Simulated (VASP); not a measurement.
# VASP 6.6.1 run: LiBr

INCAR

```
ALGO = Fast
NSW = 0
IBRION = -1
ENCUT = 520
LWAVE = .FALSE.
NELM = 120
ISIF = 2
LREAL = .FALSE.
LCHARG = .FALSE.
ISMEAR = -1
NBANDS = 12
PREC = Accurate
GGA = PE
EDIFF = 1E-7
SIGMA = 0.02
LASPH = .TRUE.
```

KPOINTS

```
KPOINTS created by Atomic Simulation Environment
0
Gamma
8 8 8
0 0 0
```

POSCAR

```
Li Br
 1.0000000000000000
    -0.0547913009000000    2.7395650435999999    2.7395650435999999
     2.7395650435999999   -0.0547913009000000    2.7395650435999999
     2.6847737427000000    2.6847737427000000    0.0000000000000000
 Li  Br
   1   1
Cartesian
  0.0000000000000000  0.0000000000000000  0.0000000000000000
  2.6847737427000000  2.6847737427000000  2.7395650435999999
```

The recommended PBE PAW datasets give the neutral cell 10 valence electrons.

Command

```
mpirun -np 1 vasp_std
```

OSZICAR

```
N       E                     dE             d eps       ncg     rms          rms(c)
DAV:   1     0.405139080822E+02    0.40514E+02   -0.38245E+03  2280   0.752E+02
DAV:   2    -0.404761986960E+01   -0.44562E+02   -0.42674E+02  2832   0.134E+02
DAV:   3    -0.660555147066E+01   -0.25579E+01   -0.25520E+01  3008   0.332E+01
DAV:   4    -0.666617645332E+01   -0.60625E-01   -0.60605E-01  3116   0.512E+00
DAV:   5    -0.666693173435E+01   -0.75528E-03   -0.75526E-03  2980   0.516E-01    0.196E+00
RMM:   6    -0.663467011535E+01    0.32262E-01   -0.37755E-02  2698   0.994E-01    0.122E+00
RMM:   7    -0.663739095674E+01   -0.27208E-02   -0.36496E-02  3009   0.108E+00    0.412E-01
RMM:   8    -0.663918412493E+01   -0.17932E-02   -0.24004E-03  3202   0.421E-01    0.679E-02
RMM:   9    -0.663924014426E+01   -0.56019E-04   -0.57019E-04  3640   0.179E-01    0.364E-02
RMM:  10    -0.663926477323E+01   -0.24629E-04   -0.16831E-04  3592   0.944E-02    0.155E-02
...
RMM:  15    -0.663928694046E+01    0.27586E-07   -0.25149E-06  3333   0.821E-03    0.841E-03
RMM:  16    -0.663928730124E+01   -0.36078E-06   -0.10585E-06  3000   0.531E-03    0.920E-03
RMM:  17    -0.663928687561E+01    0.42563E-06   -0.48270E-07  2879   0.387E-03    0.709E-03
RMM:  18    -0.663928593156E+01    0.94405E-06   -0.26206E-07  2926   0.333E-03    0.360E-03
RMM:  19    -0.663928559348E+01    0.33808E-06   -0.65108E-08  2392   0.230E-03    0.247E-03
RMM:  20    -0.663928535891E+01    0.23457E-06   -0.55950E-08  2112   0.196E-03    0.172E-03
RMM:  21    -0.663928506857E+01    0.29034E-06   -0.70177E-08  2256   0.181E-03    0.880E-04
RMM:  22    -0.663928474315E+01    0.32542E-06   -0.73889E-08  2088   0.163E-03    0.141E-04
RMM:  23    -0.663928473545E+01    0.76949E-08   -0.21631E-08  1716   0.115E-03
   1 F= -.66392847E+01 E0= -.66392847E+01  d E =-.715696E-11
```

From OUTCAR

```
k-points           NKPTS =     95   k-points in BZ     NKDIM =     95   number of bands    NBANDS=     12

   NELECT =      10.0000    total number of electrons

   dimension x,y,z NGX =    30 NGY =   30 NGZ =   28
   dimension x,y,z NGXF=    60 NGYF=   60 NGZF=   56

  energy-cutoff  :      520.00
  volume of cell :       41.11
      direct lattice vectors                 reciprocal lattice vectors
    -0.054791301  2.739565044  2.739565044    -0.178932083  0.178932083  0.182510724
     2.739565044 -0.054791301  2.739565044     0.178932083 -0.178932083  0.182510724
     2.684773743  2.684773743  0.000000000     0.186235433  0.186235433 -0.182510724

 k-points in reciprocal lattice and weights: KPOINTS created by Atomic Simulation Env
   0.00000000  0.00000000  0.00000000       0.002
   0.12500000  0.00000000  0.00000000       0.008
   0.25000000  0.00000000  0.00000000       0.008
   0.37500000  0.00000000  0.00000000       0.008
   0.50000000  0.00000000  0.00000000       0.004
   0.12500000  0.12500000  0.00000000       0.004
   0.25000000  0.12500000  0.00000000       0.008
   0.37500000  0.12500000  0.00000000       0.008
   ...

 E-fermi :   0.9335

 k-point     1 :       0.0000    0.0000    0.0000
  band No.  band energies     occupation
      1     -43.9902      2.00000
      2     -13.0727      2.00000
      3       0.2790      2.00000
      4       0.3964      2.00000
      5       0.5321      2.00000
      6       5.3961      0.00000
      7      10.6031      0.00000
      8      10.9203      0.00000
      9      11.2341      0.00000
     10      12.6563      0.00000
     11      12.6723      0.00000
     12      12.7593      0.00000

 k-point     2 :       0.1250    0.0000    0.0000
  band No.  band energies     occupation
      1     -43.9901      2.00000
      2     -13.0111      2.00000
      3      -0.2646      2.00000
      4       0.3258      2.00000
      5       0.4874      2.00000
      6       5.9232      0.00000
      7      10.0403      0.00000
      8      10.6891      0.00000
      9      10.9525      0.00000
     10      11.7859      0.00000
     11      12.0655      0.00000
     12      13.0962      0.00000

 k-point     3 :       0.2500    0.0000    0.0000
  band No.  band energies     occupation
      1     -43.9897      2.00000
      2     -12.8552      2.00000
      3      -1.3480      2.00000
      4       0.2473      2.00000
      5       0.3848      2.00000
      6       6.4344      0.00000
      7       9.6029      0.00000
      8       9.8137      0.00000
      9      10.0903      0.00000
     10      12.6198      0.00000
     11      13.0513      0.00000
     12      13.5263      0.00000

 k-point     4 :       0.3750    0.0000    0.0000
  band No.  band energies     occupation
      1     -43.9893      2.00000
      2     -12.6878      2.00000
      3      -2.2207      2.00000
      4       0.1778      2.00000
      5       0.2895      2.00000
      6       6.2550      0.00000
      7       8.8033      0.00000
      8       9.0302      0.00000
      9      11.3562      0.00000
     10      13.9875      0.00000
     11      14.3280      0.00000
     12      14.7897      0.00000

 ...

  Total        0.1207672      0.1207672      0.1041218      0.2042985      0.0000000      0.0000000
  in kB        4.7071567      4.7071567      4.0583638      7.9629613      0.0000000      0.0000000
  external PRESSURE =       4.4908924 kB  Pullay stress =       0.0000000 kB

 POSITION                                       TOTAL-FORCE (eV/Angst)
 -----------------------------------------------------------------------------------
      0.00000      0.00000      0.00000         0.000000     -0.000000      0.000000
      2.68477      2.68477      2.73957        -0.000000      0.000000      0.000000
 -----------------------------------------------------------------------------------
    total drift:                               -0.000000     -0.000000      0.000000

  FREE ENERGIE OF THE ION-ELECTRON SYSTEM (eV)
  ---------------------------------------------------
  free  energy   TOTEN  =        -6.6392847355 eV

  energy  without entropy=       -6.6392847354  energy(sigma->0) =       -6.63928474
```

It converged. Results: gap between bands v and c on the k mesh 4.86 eV; least direct gap on the k mesh 4.86 eV; pressure 0.4 GPa. Band v is the last that the valence electrons fill when counted band by band, and c is the next.

On sound settings PBE gives a gap of 4.86 eV on its mesh and a pressure of 0.5 GPa for the intended cell.

The run took about 66 s on one core of a shared host (Intel Xeon Platinum 8488C) and held 0.19 GiB at most.
